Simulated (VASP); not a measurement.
CuF2:

```
Cu F
1.0
     2.93669    0.00000    0.00000
    -1.46835    2.54325    0.00000
     0.00000    0.00000    4.73749
Cu F
1 2
Direct
  0.00000 0.00000 0.00000
  0.33333 0.66667 0.25200
  0.66667 0.33333 0.74800
```

The cell comes from a database or a generator and needn't be the stable form of this composition.

Base run:

| Quantity | Value |
| --- | --- |
| Program | VASP 6.6.1 |
| Functional | PBEsol |
| Potentials or basis | VASP PAW PBE potentials, release 64 (Cu, F) |
| Cutoff | 520 eV |
| k mesh | 7 × 7 × 4 |
| Occupations | gaussian, width 0.05 eV |
| Spin | no spin polarisation |
| Hubbard terms | Cu d U = 5 eV |

Its results: band gap on the k mesh none (metal or under the smearing width); pressure -6.0 GPa; largest force 1.294 eV/Å.

**Question.** The run is repeated on the same cell with these changes: spin from no spin polarisation to collinear spin, zero start; further incar settings from ALGO = Normal; EDIFF = 1e-06; NBANDS = 20 to ALGO = Normal; EDIFF = 1e-06. What comes out?

**Answer.** Band gap on the k mesh none (metal or under the smearing width); pressure -6.7 GPa; net moment 1.00 μB per cell; site moments Cu +0.68; F +0.16 μB; largest force 1.434 eV/Å.

Caveats: the PAW data sets were made with another functional, which shifts forces and pressure a little; an odd number of electrons without spin polarisation forces a metal (some runs); a magnetic or distorted state may lie lower (some runs); U without spin polarisation on a metal has little footing (some runs); a cell with one magnetic atom can't hold antiferromagnetic order, which such compounds often take (some runs).

Run times: of two timed runs behind this (PBEsol+U single point; inputs of 3 atoms), the shorter took 11 s of wall time and the longer 54 s, on one MPI rank of AMD EPYC 9R45 (Zen 5). Launch command: `mpirun -np 1 vasp_std > vasp.out`. The hosts were shared, so the times are rough.
